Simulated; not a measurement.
Computed with DFT PBE, scalar-relativistic, plane waves, PAW. Settings: cutoff 420 eV, Γ-centred meshes spaced at most about 0.3 Å⁻¹, and about 0.25 Å⁻¹ or finer for metals (2π included), Gaussian smearing. Spin is collinear.

These are static total energies at zero pressure.

Two forms of TiSn2Te3 were relaxed alike.

A. (parallel moments up to 1.6 μB) Space group P6/mmm (No. 191), hexagonal, a = 5.625 Å, c = 6.088 Å. Ti is surrounded by 2 Te at 3.04 Å and 6 Sn at 3.25 Å; Sn is surrounded by 2 Te at 3.04 Å, 3 Sn at 3.25 Å and 3 Ti at 3.25 Å; Te on a site of symmetry -6m2 has 2 Sn at 3.04 Å and 6 Te at 3.25 Å; around Te on a site of symmetry 6/mmm lie 2 Ti at 3.04 Å and 6 Te at 3.25 Å.

B. (parallel moments up to 2.5 μB) Space group P6/mmm (No. 191), hexagonal, a = 7.923 Å, c = 4.044 Å. Ti is surrounded by 2 Ti at 4.04 Å, 12 Te at 4.45 Å and 6 Sn at 4.57 Å; around Sn lie 6 Te at 3.05 Å, 2 Sn at 4.04 Å, 3 Sn at 4.57 Å and 3 Ti at 4.57 Å; Te is surrounded by 4 Sn at 3.05 Å, 6 Te at 3.96–4.04 Å and 4 Ti at 4.45 Å.

Task: Which form is favoured at zero pressure, and by what margin per atom?

Result: A is lower, by 0.39 eV/atom. A has space group P6/mmm (No. 191), 27.8 Å³/atom and no gap on its mesh; B has space group P6/mmm (No. 191), 36.6 Å³/atom and no gap. Counting Te atoms around Sn and Ti (those within 1.25 times the shortest such distance or 1.15 times the sum of covalent radii; the shortest distance is added where it is long for a bond), A has Ti 2, Sn 2 and B has Ti 12 from 4.4 Å, Sn 6. The denser one is the lower, and pressure would at first widen the difference. Even the lower one lies +0.18 eV/atom against the reference forms of the elements (uncorrected), so neither is stable at this level. Both come from invented guesses. The lowest form computed isn't among them: it has space group P4mm (No. 99), 36.9 Å³/atom and lies 225 meV/atom below the best shown.

These runs have no spin–orbit coupling, which can matter for Te. The magnetic state reached may not be the lowest. Cells relaxed within their symmetry can be saddle points. Some structure types and database cells were kept out of the candidates from the start, so a known form may be missing.
